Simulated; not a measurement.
A trial cell of Sc₂GaN₃, before relaxation:

```cif
data_structure
_symmetry_space_group_name_H-M 'P-3m1'
_symmetry_Int_Tables_number 164
_cell_length_a 3.4394
_cell_length_b 3.4394
_cell_length_c 8.4248
_cell_angle_alpha 90.000
_cell_angle_beta 90.000
_cell_angle_gamma 120.000
_cell_volume 86.31
loop_
_atom_site_label
_atom_site_type_symbol
_atom_site_symmetry_multiplicity
_atom_site_Wyckoff_symbol
_atom_site_fract_x
_atom_site_fract_y
_atom_site_fract_z
_atom_site_occupancy
Sc1 Sc 2 d 0.33333 0.66667 0.66667 1
Ga1 Ga 1 a 0.00000 0.00000 0.00000 1
N1 N 2 d 0.66667 0.33333 0.83333 1
N2 N 1 b 0.00000 0.00000 0.50000 1
```

These are results of an electronic-structure code, DFT PBE, scalar-relativistic, plane waves, PAW, not measurements. Cutoff 420 eV, Gaussian smearing, Γ-centred meshes. Cell and atoms relax first on a coarse mesh and then on a converged one. In between, the cell is made exact in the group found at 0.06 Å. The steps can't lower the symmetry of their start. No spin polarisation.

A guess keeps its type if space group and coordination stay and the shape of the cell changes little (axis ratios within about 15 %, angles within 6°); the volume may change.

**Question.** Does this structure survive the relaxation?

**Answer.** It keeps its type. The symmetry stays P-3m1 (No. 164). The volume per atom shrinks by 24.3 %, from 14.4 to 10.9 Å³. The shortest distance goes from 2.43 Å (Ga–N and Sc–N) to 2.18 Å (Ga–N). The ratio c/a of the conventional cell changes by a factor of 0.98. Counting neighbours within 15 % of an atom's shortest distance, the start has Ga 6, N 6, Sc 6 and the end Ga 6, N 6, Sc 6.

Energies over the elements count from the elements' standard structures at the same level (N₂ as a molecule), with no fitted energy shifts.

**Question.** At what energy does it end?

**Answer.** −1.232 eV/atom. A negative formation energy is needed for stability but isn't enough: competing phases decide.

The last run used a 12×12×4 mesh (in the run's order of axes) for its 6-atom cell and Gaussian smearing of 0.02 eV. A structure relaxed within its symmetry needn't be a true minimum.

Wall times with 6 atoms in the input, where recorded: PBE single point, 2.6 s; PBE cell relaxation (2 runs), 17 to 44 s each. They ran on one thread of Intel Xeon Platinum 8259CL (Skylake/Cascade Lake). Launch command: `dft run input.yaml --threads 1 --pin off --max-ram 2560MiB --backend cpu --events-out ev --progress --plain --runs-dir out`. Each time covers all that its run computed. The hosts were shared, so the times are rough. The program was a development build.
